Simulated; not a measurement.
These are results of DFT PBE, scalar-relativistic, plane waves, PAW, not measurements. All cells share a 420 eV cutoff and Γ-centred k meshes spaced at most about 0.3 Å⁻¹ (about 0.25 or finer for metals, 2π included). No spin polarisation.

Each guess is relaxed in cell and atoms at zero pressure, on a coarse mesh first where it starts far from rest and then on a converged one. The steps can't lower the symmetry of the start, but it can rise. Energies are static (0 K, no zero-point motion).

Two unrelaxed guesses for Sn₂SeS₃:

A.

```
CELL_PARAMETERS angstrom
5.05166 0.00000 0.00000
-2.52583 4.37487 0.00000
0.00000 0.00000 8.29466
ATOMIC_POSITIONS crystal
Sn 0.00000 0.00000 0.76591
Sn 0.00000 0.00000 0.23409
Se 0.00000 0.00000 0.50000
S 0.33333 0.66667 0.50000
S 0.66667 0.33333 0.50000
S 0.00000 0.00000 0.00000
```

B.

```
CELL_PARAMETERS angstrom
-2.90877 2.90877 4.64243
2.90877 -2.90877 4.64243
2.90877 2.90877 -4.64243
ATOMIC_POSITIONS crystal
Sn 0.50000 0.00000 0.50000
Sn 0.00000 0.50000 0.50000
Se 0.50000 0.50000 0.00000
S 0.78853 0.78853 0.00000
S 0.21147 0.21147 0.00000
S 0.00000 0.00000 0.00000
```

Question: Do they relax into the same structure? If not, which is lower?

Answer: No. B ends lower, by 0.35 eV/atom. A: P6/mmm at 30.6 Å³/atom → P6/mmm at 33.4 Å³/atom; B: I4/mmm at 26.2 Å³/atom → I4/mmm at 27.0 Å³/atom. Counting S or Se atoms around Sn (for each partner element, those within 1.25 times its shortest distance or 1.15 times the sum of covalent radii, where it is the nearest in units of that sum or under 1.3; a plus sign parts groups by distance over the sum of covalent radii), the end of A has Sn 1+1 and the end of B has Sn 4. The end of B holds S–S units of three or more atoms (shortest 2.35 Å); in the end of A the shortest S–S distance is 2.65 Å, near bonding range too. End of A. Conventional cell: a = 4.583 Å, c = 11.019 Å. Around Sn lie 1 S at 2.44 Å and 1 Se at 3.07 Å; around Se lie 6 S at 2.65 Å and 2 Sn at 3.07 Å; S on a site of symmetry -6m2 has 3 S at 2.65 Å and 3 Se at 2.65 Å; 1 more site not described. End of B. Conventional cell: a = 5.776 Å, c = 9.716 Å. Around Sn lie 2 S at 2.89 Å and 2 Se at 2.89 Å; around Se lie 2 S at 2.50 Å and 4 Sn at 2.89 Å; S on a site of symmetry 4mm is surrounded by 1 S at 2.35 Å and 1 Se at 2.50 Å; 1 more site not described.

Ends held by symmetry can be saddle points. Neither end is the lowest form computed: that has space group P-4m2 (No. 115) and lies 0.35 eV/atom below the better end. Even the lowest of the cells shown lies +0.21 eV/atom against the elements. Some structure types and database cells were kept out of the candidates from the start, so a known form may be missing.
